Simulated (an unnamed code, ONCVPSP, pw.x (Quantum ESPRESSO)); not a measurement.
# From atom to crystal: ONCV potential for W

| Quantity | Value |
| --- | --- |
| Element | tungsten |
| Generator | ONCVPSP 4.0.1.1 (patched build) |
| Type | optimised norm-conserving Vanderbilt (ONCV) |
| Functional | PBEsol |
| Relativity | scalar-relativistic |
| Frozen core | [Kr] 4d10 4f14 |
| Valence charge | 14 |
| Reference configuration | 5s2 5p6 5d4 6s2 |
| Partial waves | 5s+6s: rc 1.90 bohr, ncon 4, nbas 7, qcut 6.9 1/bohr, 2 projectors; 5p: rc 1.45 bohr, ncon 4, nbas 8, qcut 8.3 1/bohr, 2 projectors, debl 0.5 Ha; 5d: rc 2.50 bohr, ncon 4, nbas 9, qcut 5 1/bohr, 2 projectors, debl 1.1 Ha |
| Local potential | polynomial inside 1.20 bohr (lpopt 3, dvloc0 3 Ha) |
| Core correction | Teter function, fcfact 5.25, rcfact 1.8 |

In the p channel the program set the typed energies aside and used -1.588, 0.250 Ha.

Atomic tests: cutoffs needed: 27 Ha and 32 Ha (the cutoffs (Ha) at which the residual kinetic energy of the hardest occupied pseudo-wave falls to 1 and 0.1 mHa per electron); ghost test: no bound ghost flagged; no localised positive-energy state flagged; largest excitation error: -90 meV (all-electron minus pseudo) for 5s2 5p6 5d3 6s0, out of 4 test configurations.

Crystal test: bcc W in pw.x 7.5, no spin, 15³ k-points, Fermi–Dirac smearing 0.01 Ry, cutoffs 75/300 Ry. The reference is all-electron LAPW (unnamed code) with the same functional, mesh and smearing; V0 and B0 come from Birch–Murnaghan fits to the pressures at five volumes. Errors are pseudo minus all-electron; Δ is the rms difference of the E(V) curves that follow from these fits, minima aligned, over ±6 % about the mean V0. Mesh and smearing are coarse, so the numbers serve the comparison and aren't converged zero-temperature values; the lattice is a test structure that the element need not adopt.

| V (Å³/atom) | P all-electron (GPa) | P pseudo (GPa) |
| --- | --- | --- |
| 14.903 | 18.56 | 11.72 |
| 15.295 | 8.81 | 2.64 |
| 15.687 | 0.22 | -5.37 |
| 16.079 | -7.35 | -12.41 |
| 16.471 | -14.00 | -18.59 |

All-electron: a0 = 3.155 Å (V0 = 15.70 Å³/atom), B0 = 321.1 GPa.

Pseudopotential: mean pressure error (GPa): -5.65; a0 (Å): 3.136; a0 error (%): -0.60; B0 error (%): +0.2; Δ (meV/atom): 19.7. This is a poor potential for the solid.

Problem. At the middle volume, how do free energy and pressure move when the wave cutoff is lowered (ecutrho kept at four times it)?

Solution.

```csv
cutoff (Ry),shift of F (meV/atom),shift of P (GPa)
34,+3460.4,-80.82
45,+849.5,-40.01
60,+42.8,-4.51
```

The run at the middle volume (120 k-points, 7 iterations) took about 21 s on one core of a shared host (AMD EPYC 7R43 64-Core Processor, 256 threads, 1004 GiB, load 119).
